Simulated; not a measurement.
Cs, A15: geometry optimisation

These are results of an electronic-structure code, DFT, revPBE, plane waves (420 eV) with PAW, scalar-relativistic, not measurements. The PAW files were generated under PBE, with cores re-solved for the functional.

k-point mesh 3×3×3, Fermi-Dirac smearing 0.1 eV, no spin polarisation. Cell and atoms relax.

Starting structure:

```
CELL_PARAMETERS angstrom
9.59584 0.00000 0.00000
0.00000 9.59584 0.00000
0.00000 0.00000 9.59584
ATOMIC_POSITIONS crystal
Cs 0.00000 0.00000 0.00000
Cs 0.50000 0.50000 0.50000
Cs 0.25000 0.00000 0.50000
Cs 0.75000 0.00000 0.50000
Cs 0.50000 0.25000 0.00000
Cs 0.50000 0.75000 0.00000
Cs 0.00000 0.50000 0.25000
Cs 0.00000 0.50000 0.75000
```

Problem. What cell does the relaxation end in?

Solution. Pm-3n with a = 10.135 Å; 130.14 Å³ per atom against 110.45 at the start (17.8 %).

Problem. How much energy does the relaxation gain?

Solution. 20.0 meV per atom.

Path of the relaxation (the plane waves are chosen anew near the end, which can shift the energy a little):

```csv
step,E − E(final) (meV/atom),V (Å³/atom),P (GPa),max force (eV/Å)
0,20.02,110.448,0.36,0.000
1,16.47,112.143,0.32,0.000
2,0.51,127.440,0.04,0.000
3,0.11,130.138,0.01,0.000
4,0.00,130.138,0.01,0.000
```

Time and hardware: the revPBE relaxation behind this (8 atoms in its input) needed 24 s on 4 threads of Arm Neoverse V1, with a peak memory of 1.5 GiB. Command: `dft run input.yaml --threads 4 --pin off --max-ram 8192MiB --backend cpu --events-out ev --progress --plain --runs-dir out`. The host was shared, and the program was a development build.
